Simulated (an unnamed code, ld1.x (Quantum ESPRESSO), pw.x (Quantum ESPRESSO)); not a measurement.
Equation-of-state test of one PAW potential (tantalum)

```
Element                 : tantalum (Ta)
Generator               : ld1.x (Quantum ESPRESSO) 7.5
Type                    : PAW
Functional              : LDA (PW92)
Relativity              : scalar-relativistic
Frozen core             : [Xe] 4f14
Valence charge          : 5
Reference configuration : 5d3 6s2 6p0
Partial waves           : 6s (bound): rcut 2.40, rcutus 2.80 bohr; 6s channel at 1.65 Ry: rcut 2.40, rcutus 2.80 bohr; 6p (bound, empty): rcut 2.20, rcutus 2.95 bohr; 6p channel at 1.1 Ry: rcut 2.20, rcutus 2.95 bohr; 5d (bound): rcut 2.05, rcutus 2.70 bohr; 5d channel at 3.65 Ry: rcut 2.05, rcutus 2.70 bohr; 5f channel at 0.05 Ry: rcut 2.85, rcutus 3.30 bohr
Local potential         : all-electron potential smoothed inside 2.65 bohr (lloc = -1)
Core correction         : Bessel-smoothed model core inside 1.20 bohr
Augmentation charge     : BG, radius 2.25 bohr
```

Crystal test: bcc Ta in pw.x 7.5, no spin, 14³ k-points, Fermi–Dirac smearing 0.01 Ry, cutoffs 40/320 Ry. The lattice is a test structure that the element need not adopt, and mesh and smearing are coarse.

pw.x input:

```
&control
  calculation='scf', prefix='x', pseudo_dir='./', outdir='./tmp', tstress=.true., disk_io='none'
/
&system
  ibrav=0, nat=1, ntyp=1, ecutwfc=40, ecutrho=320, nbnd=9,
  occupations='smearing', smearing='fd', degauss=0.01
/
&electrons
  conv_thr=1e-09, mixing_beta=0.4, electron_maxstep=70
/
ATOMIC_SPECIES
Ta 1.0 Ta.UPF
CELL_PARAMETERS angstrom
  -1.62386113 1.62386113 1.62386113
  1.62386113 -1.62386113 1.62386113
  1.62386113 1.62386113 -1.62386113
ATOMIC_POSITIONS crystal
Ta 0.0000 0.0000 0.0000
K_POINTS automatic
14 14 14 0 0 0
```

```bash
pw.x < Ta.scf.in > Ta.scf.out
```

Question: How does the run end?

Answer: Failed (c_bands: too many bands are not converged). The largest radius (3.30 bohr) exceeds half the bond length (2.66 bohr), so the spheres overlap, which is one possible source of error among others. Atomic configuration tests: test run stopped at test 8 of 9 (negative rho). The logarithmic derivative shows an extra or strongly shifted pseudo pole above the reference energy (p near 1.46 Ry). The log shows:

```
Message from routine setup:
     using ibrav=0 with symmetry is DISCOURAGED, use correct ibrav instead
     lattice parameter (alat)  =       5.3151  a.u.
     unit-cell volume          =     115.5855 (a.u.)^3
     number of electrons       =         5.00
     number of Kohn-Sham states=            9
     kinetic-energy cutoff     =      40.0000  Ry
     charge density cutoff     =     320.0000  Ry
     scf convergence threshold =      1.0E-09
     Exchange-correlation= SLA  PW   NOGX NOGC
     number of k points=   104  Fermi-Dirac smearing, width (Ry)=  0.0100
     iteration #  1     ecut=    40.00 Ry     beta= 0.40
     negative rho (up, down):  1.742E+04 0.000E+00
     total energy              =***************** Ry
     estimated scf accuracy    <19649210.56809834 Ry
     iteration #  2     ecut=    40.00 Ry     beta= 0.40
     c_bands:  5 eigenvalues not converged
     c_bands:  2 eigenvalues not converged
     c_bands:  2 eigenvalues not converged
     c_bands:  4 eigenvalues not converged
     [... 81 repeated lines left out ...]
     negative rho (up, down):  3.136E+04 0.000E+00
     total energy              =***************** Ry
     estimated scf accuracy    < 7120391.37508839 Ry
     iteration #  3     ecut=    40.00 Ry     beta= 0.40
     [... 77 repeated lines left out ...]
     negative rho (up, down):  3.545E+04 0.000E+00
     total energy              =***************** Ry
     estimated scf accuracy    <     175.54283295 Ry
     iteration #  4     ecut=    40.00 Ry     beta= 0.40
     [... 60 repeated lines left out ...]
     negative rho (up, down):  3.859E+04 0.000E+00
     total energy              =***************** Ry
     estimated scf accuracy    <       0.00000049 Ry
     iteration #  5     ecut=    40.00 Ry     beta= 0.40
     Error in routine c_bands (1):
     too many bands are not converged
```
